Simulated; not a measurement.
# Mg started on a Ga site in wurtzite GaN, 96 atoms, charge −1

All numbers come from an electronic-structure code (PAW, plane waves, no spin–orbit coupling) at the single k point (¼, ¼, ¼) without its symmetry partners. The atoms were relaxed with PBEsol in a fixed cell; other functionals are single points on those atoms unless said otherwise. The valence top and gap of the host come from its small cell on a dense mesh, with the band extrema sought between the mesh points, lined up by the mean potential, PBEsol gap 1.87 eV, HSE06 gap 3.19 eV. The charge correction uses an assumed dielectric constant of 9.5.

Cell: a = 9.548 Å, b = 11.025 Å, c = 10.371 Å, α = 90.00°, β = 90.00°, γ = 90.00°.

Nearest atoms after relaxation, from the placed atom (for vacancies from the middle of the vacant sites): N at 2.03 Å, N at 2.03 Å, N at 2.04 Å, N at 2.05 Å, Ga at 3.16 Å, Ga at 3.16 Å, Ga at 3.16 Å, Ga at 3.17 Å.

Chemical potentials μ are those of reference phases of the elements at zero temperature by the same functional (the usual solids, diamond for C, grey Sn, and the molecules H2, N2, O2, F2, Cl2, Br2 and S8).

| functional | E(defect) − E(host) − Σ nμ + q·E_VBM (eV) | monopole (eV) | alignment (eV) | formation energy at E_F = VBM (eV) | moment (μB) | wall time, shared host |
| --- | --- | --- | --- | --- | --- | --- |
| PBEsol | 1.12 | 0.21 | 0.05 | 1.38 | 0 (no spin) | 14 s on NVIDIA GB300 (relaxation) |
| HSE06 | 1.85 | 0.21 | 0.05 | 2.11 | 0 (no spin) | 82 s on NVIDIA GB300 |

HSE06 one-electron levels near the gap (the ten most localised at most), from the host's valence top, not corrected for the charge's images:

```
level (eV)  spin  filling  atoms sharing it  element of the atom with most weight
     -0.20  both     2.00              46.8                                spread
     -0.11  both     2.00              44.1                                spread
```

All elements are taken at their own reference at once; growth conditions shift these energies, within the limits that competing phases set.

One k point and a cell of this size can leave errors of several tenths of an eV in such numbers.
